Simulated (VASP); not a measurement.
# RbCl in VASP 6.6.1, single-point calculation

INCAR

```
AMIX = 0.2
ENCUT = 520
LASPH = .TRUE.
IBRION = -1
NELM = 120
SIGMA = 0.01
ISMEAR = 0
METAGGA = R2SCAN
ALGO = Normal
NSW = 0
PREC = Accurate
LREAL = .FALSE.
EDIFF = 1E-7
ISIF = 2
LCHARG = .FALSE.
IMIX = 1
NBANDS = 15
LWAVE = .FALSE.
```

KPOINTS

```
KPOINTS created by Atomic Simulation Environment
0
Gamma
6 6 6
0 0 0
```

POSCAR

```
Rb Cl
 1.0000000000000000
    -0.0000000000000000    3.3058128185602906    3.3058128185602906
     3.3058128185602906   -0.0000000000000000    3.3058128185602906
     3.3058128185602906    3.3058128185602906   -0.0000000000000000
 Rb  Cl
   1   1
Cartesian
  0.0000000000000000  0.0000000000000000 -0.0000000000000000
  3.3058128185602906  3.3058128185602906  3.3058128185602906
```

The recommended PBE PAW datasets give the neutral cell 16 valence electrons.

Command

```
mpirun -np 1 vasp_std
```

OSZICAR

```
N       E                     dE             d eps       ncg     rms          rms(c)
DAV:   1     0.590642714620E+02    0.59064E+02   -0.70345E+03   480   0.950E+02
DAV:   2    -0.234249101662E+02   -0.82489E+02   -0.75246E+02   719   0.171E+02
DAV:   3    -0.292310628219E+02   -0.58062E+01   -0.57667E+01   634   0.457E+01
DAV:   4    -0.293891144493E+02   -0.15805E+00   -0.15800E+00   724   0.755E+00
DAV:   5    -0.293906004776E+02   -0.14860E-02   -0.14860E-02   635   0.736E-01    0.274E+00
DAV:   6    -0.245317787984E+02    0.48588E+01   -0.94171E-01   769   0.648E+00    0.280E+00
DAV:   7    -0.244285976125E+02    0.10318E+00   -0.60335E-02   592   0.155E+00    0.239E+00
DAV:   8    -0.243877015513E+02    0.40896E-01   -0.30630E-02   655   0.912E-01    0.210E+00
DAV:   9    -0.243726566280E+02    0.15045E-01   -0.13504E-02   613   0.626E-01    0.182E+00
DAV:  10    -0.243689994424E+02    0.36572E-02   -0.60162E-03   634   0.437E-01    0.154E+00
...
DAV:  39    -0.243853448529E+02   -0.11536E-05   -0.94541E-08   401   0.264E-03    0.399E-03
DAV:  40    -0.243853456739E+02   -0.82101E-06   -0.70770E-08   366   0.240E-03    0.338E-03
DAV:  41    -0.243853462577E+02   -0.58384E-06   -0.49083E-08   380   0.200E-03    0.287E-03
DAV:  42    -0.243853466719E+02   -0.41416E-06   -0.35070E-08   394   0.169E-03    0.244E-03
DAV:  43    -0.243853469648E+02   -0.29291E-06   -0.25217E-08   401   0.143E-03    0.208E-03
DAV:  44    -0.243853471714E+02   -0.20663E-06   -0.18113E-08   366   0.122E-03    0.176E-03
DAV:  45    -0.243853473169E+02   -0.14550E-06   -0.13006E-08   366   0.103E-03    0.150E-03
DAV:  46    -0.243853474189E+02   -0.10199E-06   -0.93285E-09   366   0.872E-04    0.127E-03
DAV:  47    -0.243853474901E+02   -0.71156E-07   -0.66776E-09   338   0.736E-04
   1 F= -.24385347E+02 E0= -.24385347E+02  d E =-.134604E-12
```

From OUTCAR

```
k-points           NKPTS =     16   k-points in BZ     NKDIM =     16   number of bands    NBANDS=     15

   NELECT =      16.0000    total number of electrons

   dimension x,y,z NGX =    36 NGY =   36 NGZ =   36
   dimension x,y,z NGXF=    72 NGYF=   72 NGZF=   72

  energy-cutoff  :      520.00
  volume of cell :       72.25
      direct lattice vectors                 reciprocal lattice vectors
     0.000000000  3.305812819  3.305812819    -0.151248733  0.151248733  0.151248733
     3.305812819  0.000000000  3.305812819     0.151248733 -0.151248733  0.151248733
     3.305812819  3.305812819  0.000000000     0.151248733  0.151248733 -0.151248733

 k-points in reciprocal lattice and weights: KPOINTS created by Atomic Simulation Env
   0.00000000  0.00000000  0.00000000       0.005
   0.16666667  0.00000000  0.00000000       0.037
   0.33333333  0.00000000  0.00000000       0.037
   0.50000000  0.00000000  0.00000000       0.019
   0.16666667  0.16666667  0.00000000       0.028
   0.33333333  0.16666667  0.00000000       0.111
   0.50000000  0.16666667  0.00000000       0.111
  -0.33333333  0.16666667  0.00000000       0.111
   ...

 E-fermi :  -2.3024

 k-point     1 :       0.0000    0.0000    0.0000
  band No.  band energies     occupation
      1     -27.0187      2.00000
      2     -14.8817      2.00000
      3     -10.5216      2.00000
      4     -10.5216      2.00000
      5     -10.5216      2.00000
      6      -2.3473      2.00000
      7      -2.3473      2.00000
      8      -2.3473      2.00000
      9       3.2086      0.00000
     10       6.2584      0.00000
     11       6.2584      0.00000
     12       6.2584      0.00000
     13       7.4213      0.00000
     14       7.4213      0.00000
     15      10.0058      0.00000

 k-point     2 :       0.1667    0.0000    0.0000
  band No.  band energies     occupation
      1     -27.0149      2.00000
      2     -14.8956      2.00000
      3     -10.5242      2.00000
      4     -10.5242      2.00000
      5     -10.5153      2.00000
      6      -2.5882      2.00000
      7      -2.4316      2.00000
      8      -2.4316      2.00000
      9       3.8164      0.00000
     10       6.0231      0.00000
     11       6.6120      0.00000
     12       6.6120      0.00000
     13       7.8302      0.00000
     14       7.8302      0.00000
     15      11.1455      0.00000

 k-point     3 :       0.3333    0.0000    0.0000
  band No.  band energies     occupation
      1     -27.0072      2.00000
      2     -14.9232      2.00000
      3     -10.5294      2.00000
      4     -10.5294      2.00000
      5     -10.5032      2.00000
      6      -2.9954      2.00000
      7      -2.5919      2.00000
      8      -2.5919      2.00000
      9       5.1177      0.00000
     10       5.9597      0.00000
     11       7.5917      0.00000
     12       7.5917      0.00000
     13       8.8620      0.00000
     14       8.8620      0.00000
     15      11.2817      0.00000

 ...

  Total        0.0094258      0.0094258      0.0094258     -0.0000000      0.0000000      0.0000000
  in kB        0.2090080      0.2090080      0.2090080     -0.0000000      0.0000000      0.0000000
  external PRESSURE =       0.2090080 kB  Pullay stress =       0.0000000 kB

 POSITION                                       TOTAL-FORCE (eV/Angst)
 -----------------------------------------------------------------------------------
      0.00000      0.00000      0.00000         0.000000      0.000000      0.000000
      3.30581      3.30581      3.30581        -0.000000     -0.000000     -0.000000
 -----------------------------------------------------------------------------------
    total drift:                                0.000000      0.000000      0.000000

  FREE ENERGIE OF THE ION-ELECTRON SYSTEM (eV)
  ---------------------------------------------------
  free  energy   TOTEN  =       -24.3853474901 eV

  energy  without entropy=      -24.3853474901  energy(sigma->0) =      -24.38534749
```

It converged. Results: gap between bands v and c on the k mesh 5.56 eV; least direct gap on the k mesh 5.56 eV; pressure 0.0 GPa. Band v is the last that the valence electrons fill when counted band by band, and c is the next.

On sound settings r²SCAN gives a gap of 5.56 eV on its mesh and a pressure of 0.0 GPa for the intended cell.

The run took about 2.5 min on one core of a shared host (Intel Xeon Platinum 8488C) and held 0.21 GiB at most.
